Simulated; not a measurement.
This is a relaxation of cell and atoms with the program on Cd2SeS as one 4-atom ordering (R-3m) on the rocksalt lattice; the level of theory is PBE. The start is a rough guess from atomic radii.

Input file:
```yaml
crystal:
  lattice:
    - [1.8811073312, 1.086057824, 6.143670817]
    - [-1.8811073312, 1.086057824, 6.143670817]
    - [0.0, -2.172115648, 6.143670817]
  atoms:
    - { symbol: S, position: [1.0, 0.0, 0.0] }
    - { symbol: Se, position: [0.5, 0.5, 0.5] }
    - { symbol: Cd, position: [0.25, 0.25, 0.25] }
    - { symbol: Cd, position: [0.75, 0.75, 0.75] }
kpoints:
  mp_grid: { grid: [8, 8, 8] }
hamiltonian:
  xc: pbe
scf:
  occupations: { method: fermi_dirac, width: 0.02 }
relax:
  f_tol: 0.005
  cell: {}
output:
  write_density: true
  write_potential: true
  elf: true
  volumetric_format: npy
```

Command: `dft run input.yaml --threads 2 --pin off --max-ram 2211MiB --backend cpu --events-out ev --progress --plain --runs-dir out`.

What the program printed (shortened):
```
Functional definition: PBE
Crystal: 4 atoms, lattice volume = 75.309 Å³
Basis set: ecut = 420 eV, 1479 PW (Γ), FFT grids on a1−a2, a2, −a2+a3
Bands: 38, of which v1, the nominal top of the filled ones, is band 31 counted from 1 (30 counted from 0)
Symmetry: 12 space group operations
Space group: R-3m (ITA 166)
k-points: 65 of 512
SCF iter   1: HF=-22881.417980 eV  Δρ=1.49e-3  dr2=1.70e-3
preconditioner: auto → Resta (q_TF=auto, 2.641 Å⁻¹)  ε∞=5.1  [σ=0.020 eV  ℏωp=25.7 eV]
SCF iter   2: HF=-22881.418652 eV  Δρ=6.27e-4  dr2=3.13e-4
SCF iter   3: HF=-22881.418687 eV  Δρ=2.14e-4  dr2=3.63e-5
SCF iter   4: HF=-22881.418714 eV  Δρ=7.86e-5  dr2=4.47e-6
SCF iter   5: HF=-22881.418716 eV  Δρ=2.31e-5  dr2=4.41e-7
SCF iter   6: HF=-22881.418716 eV  Δρ=7.37e-6  dr2=4.63e-8
SCF 1 converged in 6 iterations: F = -22881.418716 eV  dr2 = 4.63e-8
relax step 1: F+E_penalty+E_count = -22881.41871588 eV  max|allowed force component| = 7.736e-1 eV/Å  Δτ_max = 0.0000 Å  P = +16.022 GPa  Ω = 75.309 Å³
SCF 2 converged in 7 iterations: F = -22882.014130 eV  dr2 = 4.21e-8
relax step 2: F+E_penalty+E_count = -22882.01413022 eV  max|allowed force component| = 1.606e-1 eV/Å  Δτ_max = 0.0778 Å  P = +1.404 GPa  Ω = 86.851 Å³
SCF 3 converged in 5 iterations: F = -22882.024259 eV  dr2 = 2.50e-8
relax step 3: F+E_penalty+E_count = -22882.02425928 eV  max|allowed force component| = 1.770e-2 eV/Å  Δτ_max = 0.0207 Å  P = +0.247 GPa  Ω = 88.312 Å³
SCF 4 converged in 4 iterations: F = -22882.024557 eV  dr2 = 1.06e-8
relax step 4: F+E_penalty+E_count = -22882.02455703 eV  max|allowed force component| = 6.304e-3 eV/Å  Δτ_max = 0.0011 Å  P = +0.034 GPa  Ω = 88.594 Å³
SCF 5 converged in 4 iterations: F = -22882.024555 eV  dr2 = 1.51e-9
relax step 5: F+E_penalty+E_count = -22882.02455502 eV  max|allowed force component| = 2.314e-3 eV/Å  Δτ_max = 0.0010 Å  P = -0.008 GPa  Ω = 88.648 Å³
SCF 6 converged in 6 iterations: F = -22882.027198 eV  dr2 = 3.13e-11
relax step 6: F+E_penalty+E_count = -22882.02719838 eV  max|allowed force component| = 2.267e-3 eV/Å  Δτ_max = 0.0000 Å  P = -0.024 GPa  Ω = 88.648 Å³  (SCF on a basis re-selected at this cell)
Free energy (F): -22882.027198 eV
Internal energy: -22882.026253 eV  (E = F + TS)
E sigma→0 (E₀):  -22882.026726 eV
Entropy (-TS):   -0.000945 eV (-0.236 meV/atom)
Fermi energy:    9.942336 eV
--- Forces (eV/Å), atoms counted from 1 ---
  atom   1  S       0.00000      0.00000      0.00000
  atom   2  Se      0.00000      0.00000      0.00000
  atom   3  Cd      0.00000      0.00000    -0.00227
  atom   4  Cd      0.00000      0.00000      0.00227
--- Stress (GPa, compression-positive) ---
       -0.019574       0.000000       0.000000
        0.000000      -0.019574       0.000000
        0.000000       0.000000      -0.032078
  P = ⅓ Tr σ = -0.0237 GPa (-0.237 kbar)
--- Relaxed structure (5 steps of the walk, 5 accepted, 1 SCFs on fresh bases) ---
  F+E_penalty+E_count = -22882.02719838 eV   max|allowed force component| = 2.267e-3 eV/Å
  cell:  # Å, volume = 88.6480 Å³
    - [1.984913, 1.145990, 6.495249]
    - [-1.984913, 1.145990, 6.495249]
    - [0.000000, -2.291980, 6.495249]
  atoms:
    - { symbol: S, position: [1.000000, 0.000000, 0.000000] }
    - { symbol: Se, position: [0.500000, 0.500000, 0.500000] }
    - { symbol: Cd, position: [0.253214, 0.253214, 0.253214] }
    - { symbol: Cd, position: [0.746786, 0.746786, 0.746786] }
```

Planar averages along the third cell vector, from rho_z.tsv and v_z.tsv (valence density with its augmentation; electrostatic potential energy of an electron, of which only differences have a meaning):
```
z (Å)  ρ (e/Å³)  v_es (eV)
 0.00     0.290       7.11
 0.26     0.313       7.10
 0.51     0.382       7.06
 0.77     0.499       7.09
 1.02     0.649       7.28
 1.28     0.800       7.56
 1.53     0.911       7.72
 1.79     0.944       7.62
 2.04     0.893       7.43
 2.30     0.795       7.33
 2.55     0.714       7.38
 2.81     0.712       7.51
 3.06     0.797       7.64
 3.32     0.889       7.70
 3.57     0.889       7.70
 3.83     0.797       7.64
 4.08     0.712       7.51
 4.34     0.714       7.38
 4.59     0.795       7.33
 4.85     0.893       7.43
 5.10     0.944       7.62
 5.36     0.911       7.72
 5.61     0.800       7.56
 5.87     0.649       7.28
 6.12     0.499       7.09
 6.38     0.382       7.06
 6.63     0.313       7.10
```

The walk took 5 steps and changed the volume by +17.7 %. The last SCF, on a fresh basis, lies 152 meV an atom below the first. At the end: space group R-3m (No. 166), trigonal; a = 3.970 Å, c = 19.486 Å in the conventional setting, 22.16 Å³ an atom. Around S lie 6 Cd at 2.77 Å; around Se lie 6 Cd at 2.85 Å; around Cd lie 3 S at 2.77 Å and 3 Se at 2.85 Å.

(Calculated; spin-unpolarised; the phase may be known or hypothetical.)

Where bands overlap, v1 and c1 are numbered by the electron count and aren't everywhere filled or empty.

Where bands overlap the cell is a metal at that level, and these k meshes limit energies, forces and stress. Overlaps of a few tenths of an eV in semilocal functionals can be an artefact that a hybrid or GW lifts.

Wall-clock times with 4 atoms in the input: PBE band structure, 21 s; PBE relaxation, 84 s. They ran on 2 threads (processor not recorded). This isn't a like-for-like benchmark. The program was a development build.
